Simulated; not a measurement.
Start of a relaxation of SiSn₅:

```
Si Sn
1.0
     5.40000    0.00000    0.00000
    -2.70000    4.67654    0.00000
     0.00000    0.00000    5.87000
Si Sn
1 5
Direct
  0.00000 0.00000 0.00000
  0.33333 0.66667 0.00000
  0.33333 0.66667 0.50000
  0.00000 0.00000 0.50000
  0.66667 0.33333 0.00000
  0.66667 0.33333 0.50000
```

The calculation used an electronic-structure code, DFT PBE, scalar-relativistic, plane waves, PAW. Cutoff 420 eV, Gaussian smearing, Γ-centred meshes. Cell and atoms relax first on a coarse mesh, the cell is then made exact in the group found at 0.06 to 0.08 Å, and last on a converged mesh; the steps can't lower the symmetry of their start. No spin polarisation.

A guess keeps its type if space group and coordination stay and the shape of the cell changes little (axis ratios within about 15 %, angles within 6°); the volume may change.

Task: Does it keep its structure type, or change into something else?

Result: It keeps its type. The symmetry stays P6/mmm (No. 191). The volume per atom grows by 6.9 %, from 24.7 to 26.4 Å³. The shortest distance goes from 2.94 Å (Si–Sn and Sn–Sn) to 3.03 Å (Si–Sn and Sn–Sn). The ratio c/a of the conventional cell changes by a factor of 1.01. Counting neighbours within 15 % of an atom's shortest distance, the start has Si 8, Sn 8 and the end Si 8, Sn 8.

Formation energies are uncorrected and refer to the elements' standard structures at the same level. The references include grey tin.

Task: At what energy does it end?

Result: +0.18 eV/atom. The separate elements lie lower, so it is unstable against them.

The last run used a 6×6×6 mesh for its 6-atom cell and Gaussian smearing of 0.10 eV. With its atoms moved at random it went lower on a coarse mesh, which no converged run confirmed. Another cell of the same search, in P-3m1, lies 57 meV/atom lower, so this cell isn't the stable form at this level.

Run times: 3 of the runs behind this (PBE cell relaxation; inputs of 6 to 12 atoms) took 4.1 s to 2.1 min of wall time each, on one thread of AMD EPYC 9R45 (Zen 5). Launch command: `dft run input.yaml --threads 1 --pin off --max-ram 2560MiB --backend cpu --events-out ev --progress --plain --runs-dir out`. The hosts were shared, so the times are rough. The program was a development build.
